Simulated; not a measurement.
**Ho2Sb2N: competing structures**

Level of theory: DFT PBE, scalar-relativistic, plane waves, PAW, and for the lanthanide a 4f-in-core norm-conserving potential. Settings: cutoff 690 eV, Γ-centred meshes spaced at most about 0.3 Å⁻¹, and about 0.25 Å⁻¹ or finer for metals (2π included), Gaussian smearing. No spin polarisation.

The zero of energy is the elements' standard structures at the same level (N₂ as a molecule); no fitted shifts are applied.

These are static total energies at zero pressure. The comparison covers the computed candidates alone. The k mesh leaves some 4 meV/atom of noise in the energy of each metallic cell. Spin–orbit coupling, which can matter for Sb, is left out.

Invented guesses were relaxed alike, and ends that match in structure were merged. ΔE counts from the first row. Coordination counts N or Sb atoms around Ho (for each partner element, those within 1.25 times its shortest distance or 1.15 times the sum of covalent radii, where it is the nearest in units of that sum or under 1.3). The ends were matched against large subsets of the Crystallography Open Database and the Materials Project, so a missing match doesn't prove that a structure is unreported.

```json
{"#": "1", "reached from": "Dy2GaNi2 type (Immm)", "type and space group": "Immm (No. 71)", "atoms": "5", "Å³/atom": "23.3", "coordination": "Ho 8", "ΔE (meV/atom)": "0", "gap on mesh (eV)": "0.00", "in databases": "no match"}
{"#": "2", "reached from": "random cell", "type and space group": "P-3m1 (No. 164)", "atoms": "5", "Å³/atom": "24.1", "coordination": "Ho 6", "ΔE (meV/atom)": "3", "gap on mesh (eV)": "0.00", "in databases": "no match"}
{"#": "3", "reached from": "random cell", "type and space group": "Amm2 (No. 38)", "atoms": "5", "Å³/atom": "31.1", "coordination": "Ho 6", "ΔE (meV/atom)": "163", "gap on mesh (eV)": "0.00", "in databases": "no match"}
```

The first two are tied within the noise. The first: Space group Immm (No. 71), orthorhombic, a = 3.343 Å, b = 7.788 Å, c = 8.930 Å. Ho is surrounded by 2 N at 2.29 Å, 1 Ho at 3.12 Å and 6 Sb at 3.25–3.32 Å; Sb is surrounded by 1 Sb at 3.07 Å, 6 Ho at 3.25–3.32 Å, 2 Sb at 3.34 Å and 2 N at 3.37 Å; N is surrounded by 4 Ho at 2.29 Å, 2 N at 3.34 Å and 4 Sb at 3.37 Å. Its energy over the elements is −0.90 eV/atom. Whether it is stable depends on the other phases of the system, which aren't compared here. An observed structure of this formula, if there is one, may be missing.

```
Ho Sb N
1.0
    -1.67169    3.89403    4.46493
     1.67169   -3.89403    4.46493
     1.67169    3.89403   -4.46493
Ho Sb N
2 2 1
Direct
  0.79939 0.50000 0.29939
  0.20061 0.50000 0.70061
  0.32816 0.82816 0.50000
  0.67184 0.17184 0.50000
  0.00000 0.00000 0.00000
```

The second: Space group P-3m1 (No. 164), trigonal, a = 3.455 Å, c = 11.654 Å. Ho has 3 N at 2.40 Å and 3 Sb at 3.24 Å; Sb is surrounded by 3 Ho at 3.24 Å and 6 Sb at 3.46 Å; N has 6 Ho at 2.40 Å. Counting N or Sb atoms around Ho, the first has Ho 8 and the second has Ho 6. Cells relaxed within their symmetry can be saddle points. Some types were kept out of the candidates beforehand, so the set may lack a known form.

The lanthanide is trivalent by construction, without f bands, f moments or other valences. The reference runs of the other elements, and any phases without the lanthanide, used 420 eV, which shifts energies against them by under 10 meV/atom. The lanthanide's reference is the lowest of its hcp, dhcp and fcc cells.
